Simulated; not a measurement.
**ThAs (PtS type): response to moved atoms and strain**

How does ThAs (PtS type) push back when it is distorted? Each run changes the relaxed cell in one way. The cell was built by placing the elements on the sites of a structure type; the runs don't test whether it is the stable form.

Program: an electronic-structure code. Level of theory: DFT LDA, scalar-relativistic, plane waves, PAW. These are calculated values, not measurements.

1 further run of the same task is left out (it didn't finish).

**1. The starting structure**

Symmetry: P4_2/mmc, No. 131, tetragonal system. The conventional cell has a = 4.176 Å, b = 4.176 Å, c = 7.669 Å, α = 90.00°, β = 90.00°, γ = 90.00°. Th (site symmetry mmm) is surrounded by 4 As at 2.83 Å. As (site symmetry -4m2) is surrounded by 4 Th at 2.83 Å.

Structure file:

```
Th As
1.0
     4.17629    0.00000    0.00000
     0.00000    4.17629    0.00000
     0.00000    0.00000    7.66893
Th As
2 2
Direct
  0.00000 0.50000 0.00000
  0.50000 0.00000 0.50000
  0.00000 0.00000 0.25000
  0.00000 0.00000 0.75000
```

This cell comes from an earlier session at LDA: 33.439 Å³/atom at -0.05 GPa, on a 8×8×4 mesh.

The changes: atom 1 (Th) moved 0.2 Å along x; strain e4 = +0.03, atoms carried along.

**2. Atom 1 (Th) moved 0.2 Å along x**

Contents of input.yaml:

```yaml
crystal:
  lattice:
    - [4.1762945168, 0.0, 0.0]
    - [0.0, 4.1762945168, 0.0]
    - [0.0, 0.0, 7.6689265902]
  atoms:
    - { symbol: Th, position: [0.0478893429, 0.5, 0.0] }
    - { symbol: Th, position: [0.5, 0.0, 0.5] }
    - { symbol: As, position: [0.0, 0.0, 0.25] }
    - { symbol: As, position: [0.0, 0.0, 0.75] }
basis:
  ecutwfc: 420
  ecutrho_ratio: 4
kpoints:
  mp_grid: { grid: [8, 8, 4] }
hamiltonian:
  xc: lda
scf:
  occupations: { method: gaussian, width: 0.05 }
output:
  forces: true
  stress: true
  eigenvalues: true
  write_density: true
  write_potential: true
  elf: true
  volumetric_format: npy
```

On the command line:

```console
dft run input.yaml --threads 4 --pin off --max-ram 4096MiB --backend cpu --events-out ev --progress --plain --runs-dir out
```

The runs that follow: Strain e4 = +0.03, atoms carried along.

**Question.** What will these runs give? Wanted: for each run, change; change of free energy; largest force; largest change of stress.

The runs gave:

| change | change of free energy (meV/atom) | largest force (eV/Å) | largest change of stress (GPa) |
| --- | --- | --- | --- |
| atom 1 (Th) moved 0.2 Å along x | -2.08 | 0.078 | 0.40 |
| strain e4 = +0.03, atoms carried along | 4.58 | 0.348 | 1.46 |

Moving atom 1 by 0.20 Å meets a driving force of 0.078 eV/Å along the move, a force constant of about -0.4 eV/Å². The strain e4 = +0.03 changes that stress component by -1.46 GPa (compression positive), a ratio of 49 GPa; that is a secant over a finite strain with the atoms carried along, not the elastic constant. A distortion lowers the energy, so the starting cell or its electronic state is no minimum. Spin–orbit coupling is left out, though the cell holds Th; in elements this heavy it can shift levels and gaps by tenths of an eV. A separate test found that a distortion of this cell lowers its energy, so it is no minimum.

Time and hardware: 3 timed runs behind this (LDA single point; inputs of 4 atoms) needed 13 to 30 s of wall time each, on 4 threads of Arm Neoverse N1. The hosts were shared, so the times are rough. The program was a development build.
